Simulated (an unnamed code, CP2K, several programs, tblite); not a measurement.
Energy against volume for Be4Te3Se as one 8-atom ordering (I-42m) on the zincblende lattice, at fixed shape and fractional coordinates, computed by several methods (PBE and r2SCAN, where shown, with plane waves in the unnamed code); the cell shown is that of r2SCAN. With free coordinates or axes held, a curve is too stiff, and on another method's shape its minimum isn't the method's own volume. Space group I-42m (No. 121), tetragonal; conventional cell a = 5.537 Å, c = 11.059 Å, 21.19 Å³ an atom. Se is surrounded by 4 Be at 2.27 Å; Be is surrounded by 1 Se at 2.27 Å and 3 Te at 2.43–2.46 Å; Te is surrounded by 4 Be at 2.43 Å; Te is surrounded by 4 Be at 2.46 Å. No spin polarisation and no zero-point or thermal motion; the cell was built from a prototype and may be hypothetical. Energies count from each curve's lowest point; fits are third-order Birch-Murnaghan.

```
Se Be Te
1.0
    -2.76873    2.76873    5.52958
     2.76873   -2.76873    5.52958
     2.76873    2.76873   -5.52958
Se Be Te
1 4 3
Direct
  0.00000 0.00000 0.00000
  0.64462 0.64462 0.52882
  0.88420 0.35538 0.00000
  0.11580 0.11580 0.47118
  0.35538 0.88420 0.00000
  0.25000 0.75000 0.50000
  0.50000 0.50000 0.00000
  0.75000 0.25000 0.50000
```

light PBE (260 eV, its own mesh), on the shape of the cell shown:

| V (Å³/atom) | E (meV/atom) |
| --- | --- |
| 19.499 | 44.77 |
| 20.347 | 11.55 |
| 21.194 | 0.00 |
| 22.042 | 9.65 |
| 22.890 | 40.79 |
| 23.738 | 42.00 |

The points scatter about a smooth fit, as a low cutoff and a light mesh can make them, so no fit is quoted.

PBE/SZV (CP2K), on the shape of the cell shown:
```csv
V (Å³/atom),E (meV/atom)
18.651,599.56
19.923,354.14
21.194,232.95
22.466,99.22
23.738,0.00
```
The lowest point is an end point, so the minimum isn't bracketed.

r2SCAN, on the shape of its own relaxed cell:
```csv
V (Å³/atom),E (meV/atom)
19.923,16.76
20.559,3.98
21.194,0.00
21.830,3.61
22.466,13.77
```
V₀ = 21.19 Å³ an atom and B₀ = 64 GPa.

PBE, on the shape of its own relaxed cell:
```csv
V (Å³/atom),E (meV/atom)
20.001,16.38
20.640,3.98
21.278,0.00
21.917,3.28
22.555,12.82
```
V₀ = 21.29 Å³ an atom and B₀ = 60 GPa.

GFN1-xTB (tblite), on the shape of the cell shown, as a cluster of 64 atoms at the zone centre:
```tsv
V (Å³/atom)	E (meV/atom)
18.651	44.12
19.923	0.00
21.194	5.68
22.466	47.18
23.738	114.69
```
V₀ = 20.37 Å³ an atom and B₀ = 89 GPa.

Wall-clock times, where recorded: PBE single point in the unnamed code (11 runs, 8 atoms), 1.1 to 13 s each on 2 threads; r2SCAN single point in the unnamed code (5 runs, 8 atoms), 28 to 32 s each on 2 threads. They ran on Arm Neoverse V1. The hosts were shared with other jobs. The unnamed code was a development build.
